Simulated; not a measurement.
**From formation energies to a reaction energy: AlIn2As3**

The calculation used an electronic-structure code, DFT PBE, scalar-relativistic, plane waves, PAW. All cells share a 420 eV cutoff and Γ-centred k meshes spaced at most about 0.3 Å⁻¹ (about 0.25 or finer for metals, 2π included). No spin polarisation.

Energies over the elements count from the elements' standard structures at the same level, with no fitted energy shifts.

These are static total energies at zero pressure. The k mesh leaves some 4 meV/atom of noise in the energy of each metallic cell. The reference form of As is held partly by dispersion forces, which this level lacks.

A trial structure of AlIn2As3 (reached from: Al and In ordered on zinc blende sites; relaxed: space group I-4m2 (No. 119), a = 4.257 Å, c = 18.120 Å) has a formation energy of -0.310 eV/atom. At its composition the lowest mixture among the elements and 3 reference phases computed alike (others may be missing) consists of these:

| phase | source | ΔE_f (eV/atom) |
| --- | --- | --- |
| AlAs (F-43m) | COD | -0.487 |
| InAs (F-43m) | Materials Project | -0.244 |

Question: Write the balanced decomposition and find its energy per atom, per formula unit and per mole of formula units.

Answer: Balancing Al, In and As gives AlIn2As3 → AlAs + 2 InAs. The left side holds 6 atoms, and the products take 2/6 (AlAs) and 4/6 (InAs) of them. The mixture therefore lies at 2/6 × (-0.487) + 4/6 × (-0.244) = -0.325 eV/atom. The reaction energy is -0.325 − (-0.310) = -0.015 eV/atom. Times 6 atoms that is -0.090 eV per AlIn2As3, and times 96.485 it is -9 kJ per mole of AlIn2As3. Decomposition is downhill, so the trial structure is unstable against this mixture. A margin this small is within the errors of the functional.
